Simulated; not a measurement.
Ribbons are cut from the relaxed ZnS monolayer (P3m1, bond 2.21 Å, gap on the mesh 2.64 eV); N counts dimer lines (armchair) or zigzag chains, and the edge energy is per length, the mean of both edges over the sheet. Caps count from half an H2 molecule.

All numbers below come from DFT PBEsol, scalar-relativistic, plane waves, PAW.

Cutoff 420 eV; k points 1×1×14 on the computed 8-atom cell (Γ-centred); Gaussian smearing, width 0.05 eV; no spin polarisation.

Start (zigzag, N = 3 with H caps):

```
Zn S H
1.0
    19.60000    0.00000    0.00000
     0.00000    9.30000    0.00000
     0.00000    0.00000    3.83421
Zn S H
3 3 2
Direct
  0.35372 0.49988 0.00000
  0.52313 0.49988 0.50000
  0.69255 0.49988 0.00000
  0.29725 0.50012 0.50000
  0.46666 0.50012 0.00000
  0.63608 0.50012 0.50000
  0.77163 0.50005 0.00000
  0.22837 0.49997 0.50000
```

Give the relaxed structure and its energy.

The free energy falls by 56 meV/atom. It ends far from its start (an atom moved by over half a bond, or the period changed much).

```
edge energy (eV/Å)                                    : 0.156
period (Å)                                            : 3.705
gap on the mesh (eV)                                  : 2.69
highest filled level or Fermi level under vacuum (eV) : 5.67
```

Relaxed structure:
```
CELL_PARAMETERS angstrom
19.60000 0.00000 0.00000
0.00000 9.30000 0.00000
0.00000 0.00000 3.70504
ATOMIC_POSITIONS crystal
Zn 0.41350 0.49499 0.00000
Zn 0.50446 0.34695 0.50000
Zn 0.63214 0.55212 0.00000
S 0.38275 0.62825 0.50000
S 0.44946 0.26672 0.00000
S 0.56193 0.55062 0.50000
H 0.71003 0.56525 0.00000
H 0.31512 0.59513 0.50000
```

Edges run without spin may have a lower magnetic state.

The run took 6.6 min on 4 threads of Arm Neoverse V1, with other jobs on the host, peak memory 1 GiB.